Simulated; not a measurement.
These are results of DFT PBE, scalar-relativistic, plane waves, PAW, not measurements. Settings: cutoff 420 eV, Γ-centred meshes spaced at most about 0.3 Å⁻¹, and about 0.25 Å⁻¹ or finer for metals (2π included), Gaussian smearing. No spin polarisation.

Each guess is relaxed in cell and atoms at zero pressure, on a coarse mesh first where it starts far from rest and then on a converged one. The steps can't lower the symmetry of the start, but it can rise. Energies are static (0 K, no zero-point motion).

Two unrelaxed guesses for LiAl4O:

A.

Space group Cmmm (No. 65). a = 4.991 Å, b = 8.391 Å, c = 4.024 Å, α = 90.00°, β = 90.00°, γ = 90.00°
| atom | site | symmetry | x | y | z |
| --- | --- | --- | --- | --- | --- |
| Li | 2d | mmm | 0.0000 | 0.0000 | 0.5000 |
| Al | 4i | m2m | 0.5000 | 0.3317 | 0.0000 |
| Al | 4f | ..2/m | 0.2500 | 0.2500 | 0.5000 |
| O | 2b | mmm | 0.5000 | 0.0000 | 0.0000 |

B.

Space group F-43m (No. 216). a = 6.754 Å, b = 6.754 Å, c = 6.754 Å, α = 90.00°, β = 90.00°, γ = 90.00°
| atom | site | symmetry | x | y | z |
| --- | --- | --- | --- | --- | --- |
| Li | 4a | -43m | 0.0000 | 0.0000 | 0.0000 |
| Al | 16e | .3m | 0.6250 | 0.1250 | 0.8750 |
| O | 4d | -43m | 0.2500 | 0.2500 | 0.7500 |

Question: Do they relax into the same structure? If not, which is lower?

Answer: No. A ends lower, by 0.70 eV/atom. A: Cmmm at 14.0 Å³/atom → Cmmm at 20.6 Å³/atom; B: F-43m at 12.8 Å³/atom → F-43m at 17.3 Å³/atom. Counting Al or Li atoms around O (for each partner element, those within 1.25 times its shortest distance or 1.15 times the sum of covalent radii, where it is the nearest in units of that sum or under 1.3; the shortest distance is added where it is long for a bond), the end of A has O 2 and the end of B has O 12 from 3.1 Å. End of A. Conventional cell: a = 5.143 Å, b = 11.337 Å, c = 4.233 Å. Around Li lie 4 Al at 3.11 Å, 4 O at 3.33 Å and 8 Al at 3.75 Å; Al on a site of symmetry m2m has 1 O at 1.73 Å, 4 Al at 2.71 Å, 3 Al at 3.39–3.46 Å and 4 Li at 3.75 Å; O is surrounded by 2 Al at 1.73 Å and 4 Li at 3.33 Å; 1 more site not described. End of B. Conventional cell: a = 7.463 Å. Li has 12 Al at 3.09 Å and 4 O at 3.23 Å; around Al lie 6 Al at 2.61–2.67 Å, 3 Li at 3.09 Å and 3 O at 3.10 Å; O is surrounded by 12 Al at 3.10 Å and 4 Li at 3.23 Å (long contacts).

Ends held by symmetry can be saddle points. Neither end is the lowest form computed: that has space group P3m1 (No. 156) and lies 217 meV/atom below the better end. Some candidate types were left out of the draw beforehand, so a known form may be missing.
